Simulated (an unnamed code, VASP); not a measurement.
# One calculation of BN, two programs

```
CELL_PARAMETERS angstrom
2.63044 0.00000 0.00000
-1.31522 2.27803 0.00000
0.00000 0.00000 28.00000
ATOMIC_POSITIONS crystal
B 0.33333 0.66667 0.50554
N 0.66667 0.33333 0.49446
```

The cell was built by a generator and needn't be a form met in nature.

Alike in both runs: task single point; functional LDA; k mesh 9 × 9 × 1; occupations gaussian, width 0.1 eV; no spin polarisation.

|  | VASP | unnamed code |
| --- | --- | --- |
| version | VASP 6.6.1 | unnamed code |
| potentials or method | VASP PAW LDA potentials, release 64 (B, N) | scalar-relativistic, plane waves, PAW |
| plane-wave cutoff (eV) | 520 | 420 |
| valence electrons in the cell | 8 | 8 |

The unnamed code gave:

* gap on the k mesh at the Fermi level (eV): 3.76
* least direct gap on the mesh (eV): 3.76
* rms of the force components (eV/Å): 2.695

Problem. Which values does VASP return?

Solution. gap on the k mesh at the Fermi level (eV): 3.75; least direct gap on the mesh (eV): 3.75; rms of the force components (eV/Å): 2.691.

Atom by atom the forces differ by 0.004 eV/Å (rms over components).

A hybrid or GW would open this gap; LDA tends to underestimate it.

Cost of the runs:

|  | VASP | unnamed code |
| --- | --- | --- |
| wall time | not given | 1.4 s |
| run on | 1 core | 1 thread |
| processor | AMD EPYC 9R45 (Zen 5) | Intel Xeon 6975P-C (Granite Rapids) |
| launch command | `mpirun -np 1 vasp_std > vasp.out` | `dft run input.yaml --threads 1 --pin off --max-ram 3072MiB --backend cpu --events-out ev --progress --plain --runs-dir out` |

Each time is that of a single run on a host shared with other jobs, which can slow it. A time includes anything else that the run computed. The unnamed code was a development build. These times show the scale of the cost.
